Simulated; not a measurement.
**Ca started on an Al site next to a N vacancy in wurtzite AlN, 95 atoms, charge +2**

Method: DFT, PBEsol, PAW, plane waves.

Command:

```sh
dft run in.yaml --threads 7 --pin off --max-ram 13300MiB --runs-dir r --events-out ev --progress --plain
```

The input less its lattice and atoms (starting moments on atoms near the defect: 2 μB in all):

```yaml
crystal:
  symmetry: { detect: false }
kpoints:
  mp_grid: { grid: [1, 1, 1], shift: [0.25, 0.25, 0.25] }
hamiltonian:
  xc: pbesol
total_charge: 2
magnetization:
  spin_polarized: true
scf:
  occupations: { method: fermi_dirac, width: 0.01 }
relax:
  f_tol: 0.03
  max_steps: 80
  escape_saddle: false
  adjacent_minimum: "off"
output:
  forces: true
  eigenvalues: true
  populations: true
  charged_corrections: { epsilon: 8.5 }
```

Start:

```
Al N Ca
1.0
     9.34145    0.00000    0.00000
     0.00000   10.78657    0.00000
     0.00000    0.00000    9.96706
Al N Ca
47 47 1
Cartesian
  1.5758 0.8972 2.4876
  1.5530 0.9323 7.4659
  9.3195 3.5815 2.5030
  0.0004 3.5754 7.4236
  4.6646 0.8797 2.4693
  4.6883 0.8844 7.4703
  3.1171 3.5780 2.4806
  3.1333 3.5873 7.4793
  1.5445 6.2776 2.5346
  1.5562 6.3156 7.4768
  9.2996 8.9906 2.4829
  9.3267 8.9972 7.4539
  7.7536 0.9240 2.4850
  7.7665 0.8979 7.4398
  6.2293 3.5840 2.5122
  6.2596 3.5877 7.4805
  4.6480 6.2947 2.4423
  4.6662 6.2875 7.4521
  3.0838 8.9767 2.4934
  3.1312 8.9811 7.4634
  7.7893 6.2872 2.5118
  7.7683 6.3034 7.4663
  6.2399 8.9866 2.4761
  6.2305 8.9905 7.4499
  9.3340 1.7629 4.9820
  9.3355 1.7711 9.9627
  3.0971 1.8198 4.9688
  3.1162 1.7795 0.0128
  1.5585 4.5001 4.9694
  1.5661 4.5267 9.9435
  9.3122 7.2067 4.9666
  0.0051 7.1862 9.9520
  6.2598 1.7870 4.9226
  6.2268 1.7848 0.0219
  4.7404 4.4759 9.9609
  3.0604 7.1846 4.9450
  3.1069 7.1970 9.9667
  1.5567 9.9158 4.9651
  1.5653 9.8792 0.0064
  7.7766 4.5262 4.9702
  7.7956 4.4804 9.9546
  6.2552 7.1947 5.0182
  6.2335 7.1583 9.9316
  4.6514 9.8822 4.9272
  4.6856 9.8736 0.0086
  7.8040 9.8646 4.9125
  7.7714 9.8874 9.9561
  9.3243 1.8219 1.8851
  0.0208 1.7852 6.8642
  3.0766 1.7895 1.8473
  3.1130 1.8296 6.8858
  1.5325 4.4978 1.8864
  1.5546 4.5171 6.8770
  9.3149 7.2190 1.9006
  0.0051 7.1775 6.8470
  6.2083 1.7986 1.8899
  6.2248 1.7932 6.8601
  4.6569 4.4722 1.8387
  4.6359 4.5074 6.8519
  3.1228 7.1789 1.8931
  3.1271 7.2209 6.8794
  1.5711 9.8819 1.8872
  1.5449 9.9045 6.8575
  7.7917 4.4827 1.8706
  7.7700 4.4893 6.8670
  6.2402 7.1968 1.9102
  6.2374 7.1926 6.8589
  4.6650 9.8868 1.8871
  4.6628 9.8734 6.8519
  7.7888 9.8663 1.9180
  7.7731 9.8584 6.8568
  1.5479 0.9104 4.3694
  1.5478 0.9046 9.3752
  9.3365 3.6407 4.3828
  9.3386 3.5985 9.3821
  4.6969 0.9121 4.3910
  4.6633 0.9169 9.3473
  3.1005 3.5937 9.3552
  1.5619 6.3149 4.3887
  1.5742 6.2890 9.3697
  9.3193 8.9628 4.4061
  0.0227 8.9571 9.3513
  7.8075 0.8779 4.3478
  7.7874 0.9194 9.3483
  6.2574 3.5872 4.3520
  6.2257 3.5869 9.3997
  4.6700 6.2507 4.3842
  4.6852 6.3003 9.3751
  3.1345 8.9865 4.3607
  3.1112 8.9449 9.3699
  7.7874 6.2854 4.3677
  7.8195 6.3045 9.3456
  6.2448 8.9989 4.4161
  6.2327 8.9617 9.4044
  4.6937 4.4990 4.9891
```

Steps:

| step | energy less the first (eV) | largest force component (eV/Å) |
| --- | --- | --- |
| start | 0.000 | 6.686 |
| 1 | -3.435 | 2.973 |
| 2 | -5.438 | 1.418 |
| 3 | -6.030 | 0.582 |
| 4 | -6.206 | 1.211 |
| 5 | -6.259 | 0.526 |
| 6 | -6.318 | 0.122 |
| 7 | -6.321 | 0.025 |

End:

```xyz
95
Lattice="9.3414 0.0000 0.0000 0.0000 10.7866 0.0000 0.0000 0.0000 9.9671" Properties=species:S:1:pos:R:3 pbc="T T T"
Al    1.5538    0.8964    2.4750
Al    1.5099    0.8787    7.5027
Al    0.0018    3.5988    2.4792
Al    9.2987    3.5667    7.4957
Al    4.6947    0.8928    2.4698
Al    4.7318    0.8839    7.4915
Al    3.1200    3.5960    1.7356
Al    3.1200    3.5963    7.6023
Al    1.5711    6.3117    2.4684
Al    1.5805    6.3511    7.4910
Al    9.3413    8.9929    2.4580
Al    0.0008    8.9853    7.4670
Al    7.7930    0.8903    2.4819
Al    7.7888    0.8852    7.4709
Al    6.2726    3.5725    2.4610
Al    6.2258    3.5957    7.4659
Al    4.6879    6.3539    2.4656
Al    4.6810    6.2985    7.4619
Al    3.1193    9.0003    2.4761
Al    3.1268    9.0041    7.4670
Al    7.7916    6.2957    2.4708
Al    7.7852    6.2944    7.4543
Al    6.2513    8.9892    2.4708
Al    6.2401    8.9828    7.4556
Al    9.3287    1.7939    4.9894
Al    9.3345    1.7926    0.0105
Al    3.1090    1.3209    5.1631
Al    3.1200    1.6758    9.9331
Al    1.1492    4.7268    5.1666
Al    1.4639    4.5578    9.9300
Al    9.3057    7.2350    4.9603
Al    9.3332    7.2055    9.9615
Al    6.2832    1.7819    4.9779
Al    6.2528    1.7896    9.9599
Al    4.7702    4.5580    9.8804
Al    3.1436    7.2491    4.9781
Al    3.1272    7.2173    9.9587
Al    1.5175    9.8414    4.9693
Al    1.5548    9.8664    9.9652
Al    7.7038    4.4869    4.9587
Al    7.7913    4.5072    9.9610
Al    6.2265    7.1903    4.9603
Al    6.2549    7.2149    9.9454
Al    4.7204    9.8305    4.9580
Al    4.6921    9.8679    9.9641
Al    7.7958    9.8865    4.9752
Al    7.7928    9.8913    9.9492
N     0.0115    1.8076    1.9084
N     0.0014    1.7973    6.8802
N     3.1230    1.7667    1.8870
N     3.1130    1.8089    6.9306
N     1.5406    4.5160    1.8833
N     1.5718    4.4878    6.9326
N     0.0120    7.1917    1.8948
N     0.0146    7.1837    6.8558
N     6.2366    1.7794    1.8798
N     6.2448    1.7952    6.8768
N     4.6977    4.5136    1.9041
N     4.6337    4.4743    7.0711
N     3.1073    7.2085    1.8811
N     3.1234    7.2117    6.8753
N     1.5608    9.8959    1.8952
N     1.5613    9.8974    6.8658
N     7.8079    4.5027    1.8823
N     7.7928    4.4936    6.8597
N     6.2573    7.2032    1.8690
N     6.2363    7.1909    6.8646
N     4.6824    9.8868    1.8993
N     4.6781    9.9000    6.8554
N     7.7973    9.8933    1.8783
N     7.7975    9.8830    6.8727
N     1.5386    0.8920    4.3859
N     1.5409    0.8826    9.3767
N     0.0011    3.5873    4.3862
N     9.3328    3.5860    9.3693
N     4.6904    0.9017    4.3866
N     4.6952    0.8836    9.3671
N     3.0987    3.5819    9.5778
N     1.5777    6.3072    4.3880
N     1.5615    6.3200    9.3663
N     9.3337    8.9880    4.3603
N     0.0058    8.9869    9.3616
N     7.8152    0.8747    4.3825
N     7.8004    0.8986    9.3650
N     6.3191    3.4975    4.3190
N     6.2684    3.5798    9.3771
N     4.6631    6.4445    4.3264
N     4.6845    6.3418    9.3746
N     3.1035    9.0425    4.3842
N     3.1209    9.0078    9.3640
N     7.7980    6.2801    4.3785
N     7.7985    6.2917    9.3538
N     6.2683    8.9946    4.3710
N     6.2418    9.0009    9.3522
Ca    4.3442    4.3263    4.7869
```

Self-consistency was reached.

Time: 3 min of wall time on 7 threads of a Neoverse-V2 processor, on a host shared with other runs; peak host memory 3.2 GiB.

**Question.** How much energy did the relaxation gain, and which atom moved most?

**Answer.** 6.32 eV in 7 steps, from a start with small random displacements; atom 7 (Al) moved 0.75 Å, the median atom 0.04 Å (drift of the whole cell removed).

The moment started at 2 μB and ended at 0.0 μB; no other spin state is shown. The program warned that the state may not be the lowest. The one k point has no symmetry partners, which can distort the end along one axis.
